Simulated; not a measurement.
# Structure relaxation of B

Level of theory: DFT r2SCAN, scalar-relativistic, plane waves, PAW.

B was placed on the alpha-mercury structure type (R-3m, No. 166), at a guessed volume.

The final relaxation ran on this input, with the default PAW datasets:

```yaml
crystal:
  lattice:
    - [1.1759381221, 0.6789281914, 1.3141759092]
    - [-1.1759381221, 0.6789281914, 1.3141759092]
    - [0.0, -1.3578563827, 1.3141759092]
  atoms:
    - { symbol: B, position: [0.0, 0.0, 0.0] }
basis:
  ecutwfc: 500
kpoints:
  mp_grid: { grid: [30, 30, 30] }
hamiltonian:
  xc: r2scan
scf:
  occupations: { method: gaussian, width: 0.1 }
output:
  forces: true
  stress: true
  eigenvalues: true
relax:
  adjacent_minimum: "off"
  f_tol: 0.01
  max_steps: 80
  cell: { stress_tol: 0.05 }
```

It can be run as:

```bash
dft run input.yaml --threads 1 --pin off --backend cpu --events-out ev --progress --plain --runs-dir out  # memory cap (--max-ram) not shown
```

The program printed at the end:

```
SCF converged after 3 iterations
Free energy (F): -155.410600 eV
Harris-Foulkes:  -155.410600 eV  (|F-HF|=1.08e-11)
Internal energy: -155.409565 eV  (E = F + TS)
E sigma→0 (E₀):  -155.410083 eV
Entropy (-TS):   -0.001035 eV (-1.035 meV/atom)
Fermi energy:    12.224513 eV
--- Per-component energies (eV) ---
  E_band       = 14.458538
  E_kinetic    = 47.419631
  E_local      = -4.356817  (includes V_loc(G=0)·N_el)
  E_nonlocal   = 11.622670
  E_hartree    = 0.776530
  E_xc         = -31.157451
  E_vxc        = -41.166425  (∫ρ·V_xc dr)
  E_paw        = -79.898586  (= ΣΔE_a)
  E_vpaw       = -2.667447  (= ΣTr[D̂ρ^β])
  E_aug_tail   = -0.000002  (compensation charges beyond the density's cutoff)
  E_vtau       = 2.053869  (kinetic-family band-sum trace: ∫τ·v_τ [+ j·A + Jᵃ·Aᵃ] dr)
  E_ewald      = -99.797098
  E_core_change = -0.018442  (= ΣΔE_core)
  E_smearing   = -0.001035  (= −TS)
  E_closure    = 0.000000  (closes the sum)
  Σ components = -155.410600   (vs F -155.410600, Δ=0.00e0)
--- Forces (eV/Å), atoms counted from 1 ---
  atom   1  B      0.00000000     0.00000000     0.00000000
  max |Σ_I F_I| component: 4.11e-33 eV/Å
--- Stress (GPa, compression-positive) ---
        0.004280       0.000000       0.000000
        0.000000       0.004280       0.000000
        0.000000       0.000000       0.013059
  P = ⅓ Tr σ = 0.0072 GPa (0.072 kbar)
--- Relaxed structure (4 steps of the walk, 4 accepted, 1 SCFs on fresh bases) ---
  F+E_penalty+E_count = -155.41059988 eV   max|allowed force component| = 0.000e0 eV/Å   (the final SCF, on the basis selected at the relaxed cell)
  cell:  # Å, volume = 6.3645 Å³
    - [1.189071, 0.686511, 1.299447]
    - [-1.189071, 0.686511, 1.299447]
    - [0.000000, -1.373021, 1.299447]
  atoms:
    - { symbol: B, position: [0.0, 0.0, 0.0] }
```

Absolute energies hang on the potentials; compare differences alone.

The result has space group R-3m (No. 166). B is coordinated by 6 B at 1.89 Å.

It lies 1.14 eV/atom above the element's standard state at the same level.

For metals, differences of a few meV/atom aren't resolved.

A structure relaxed within its symmetry needn't be a true minimum.

Run times: 4 timed runs behind this took 0.63 to 49 s of wall time each, on 1 to 8 threads (processor not recorded). Of these: r2SCAN single point, 0.63 s on one thread; r2SCAN cell relaxation (2 runs), 3.5 to 49 s each on one thread. This isn't a like-for-like benchmark. The program was a development build.
